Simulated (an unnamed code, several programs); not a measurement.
An ordered 8-atom cell of InGaP2 on the zincblende lattice (P-4m2), relaxed with r2SCAN in the unnamed code (plane waves, PAW): it is tetragonal, P-4m2 (No. 115); conventional cell a = 4.005 Å, c = 11.425 Å, 22.91 Å³ an atom. Ga has 4 P at 2.39–2.40 Å; P has 4 Ga at 2.40 Å; P has 2 Ga at 2.39 Å and 2 In at 2.53 Å; In has 4 P at 2.53 Å; P has 4 In at 2.53 Å. The cell was then scaled with its shape and fractional coordinates held, which makes it stiffer than a relaxed compression. Values at 0 K without nuclear motion; spin polarisation is off, and the phase may be a hypothetical one.

```tsv
V (Å³/atom)	E (meV/atom)
21.535	22.10
22.222	5.20
22.910	0.00
24.284	17.90
```

**Question.** Pass a cubic E = c₀ + c₁u + c₂u² + c₃u³, with u = V − 22.738 Å³, through these points.

**Answer.** c₀ = 0.29, c₁ = -3.580, c₂ = 11.037, c₃ = -0.8768 (meV and Å³).

**Question.** Where is the minimum, and what bulk modulus follows?

**Answer.** dE/du = 0 at u = +0.165, so V₀ = 22.90 Å³. B = V₀ d²E/dV² = 22.90 × (2c₂ + 6c₃u) = 22.90 × 21.204 = 486 meV/Å³, and 1 meV/Å³ is 0.16022 GPa: 78 GPa. A third-order Birch-Murnaghan fit to all five points gives 22.91 Å³ and 77 GPa.

**Question.** Predict the energy and the pressure at the withheld volume, 23.597 Å³.

**Answer.** With u = +0.859: E ≈ 4.80 meV and P = −dE/dV ≈ -2.15 GPa. The run gives 4.74 meV and, from its stress, -2.14 GPa.

Time and hardware: 5 of the runs behind this (r2SCAN single point; inputs of 8 atoms) took 12 to 13 s of wall time each (median 13 s), on 2 threads of Arm Neoverse V2. Launch command: `dft run input.yaml --threads 2 --pin off --max-ram 3686MiB --backend cpu --events-out ev --progress --plain --runs-dir out`. The hosts were shared, so the times are rough. The unnamed code was a development build.
